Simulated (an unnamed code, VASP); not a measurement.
## NbSi: VASP beside the unnamed code

Contents of INCAR:

```
ALGO = Fast
EDIFF = 1E-6
EDIFFG = -0.01
ENCUT = 600
GGA = PE
IBRION = 2
ISIF = 3
ISMEAR = 0
LASPH = True
LCHARG = False
LREAL = False
LWAVE = False
NELM = 100
NSW = 100
PREC = Accurate
SIGMA = 0.1
```

KPOINTS

```
k-points
0
Gamma
  18 18 18
```

Contents of POSCAR:

```
NbSi
1.0
    0.0000000000      2.5760902383      2.5760902383
    2.5760902383      0.0000000000      2.5760902383
    2.5760902383      2.5760902383      0.0000000000
Nb Si
1 1
Direct
    0.0000000000      0.0000000000      0.0000000000
    0.5000000000      0.5000000000      0.5000000000
```

Input for the unnamed code:

```yaml
crystal:
  lattice:
    - [0.0, 2.5760902383, 2.5760902383]
    - [2.5760902383, 0.0, 2.5760902383]
    - [2.5760902383, 2.5760902383, 0.0]
  atoms:
    - { symbol: Nb, position: [0.0, 0.0, 0.0] }
    - { symbol: Si, position: [0.5, 0.5, 0.5] }
basis:
  ecutwfc: 420
kpoints:
  mp_grid: { grid: [18, 18, 18] }
hamiltonian:
  xc: pbe
scf:
  occupations: { method: gaussian, width: 0.1 }
output:
  forces: true
  stress: true
  eigenvalues: true
  write_density: true
  write_potential: true
  elf: true
  volumetric_format: npy
relax:
  adjacent_minimum: "off"
  f_tol: 0.01
  max_steps: 80
  cell: { stress_tol: 0.05 }
```

Change from the starting cell: species swapped into the YP type (Fm-3m, No. 225).

Alike in both runs: task relaxation of cell and atoms; functional PBE; k mesh 18 × 18 × 18; occupations gaussian, width 0.1 eV; no spin polarisation.

|  | VASP | unnamed code |
| --- | --- | --- |
| version | VASP 6.6.1 | unnamed code |
| potentials or method | VASP PAW PBE potentials, release 64 (Nb_sv, Si) | scalar-relativistic, plane waves, PAW |
| plane-wave cutoff (eV) | 600 | 420 |
| valence electrons in the cell | 17 | 17 |

The unnamed code gave:

* gap on the k mesh at the Fermi level, each at its own relaxed structure (eV): none
* relaxed volume (Å³/atom): 17.05
* relaxed cell length with the largest relative difference (Å): 3.640

Task: What did VASP give for the same quantities?

Result: gap on the k mesh at the Fermi level, each at its own relaxed structure (eV): none; relaxed volume (Å³/atom): 17.03; relaxed cell length with the largest relative difference (Å): 3.639.

A gap of «none» marks a metal or a gap that the smearing closes.

How long it took:

|  | VASP | unnamed code |
| --- | --- | --- |
| wall time | not given | 21 s |
| run on | 1 core | 1 thread |
| processor | Intel Xeon Platinum 8488C (Sapphire Rapids) | Arm Neoverse V1 |
| launch command | `mpirun -np 1 vasp_std > vasp.out` | `dft run input.yaml --threads 1 --pin off --max-ram 2048MiB --backend cpu --events-out ev --progress --plain --runs-dir out` |

Each time is that of a single run on a host shared with other jobs, which can slow it. The unnamed code's time covers its whole relaxation, of 4 steps. The unnamed code was a development build.
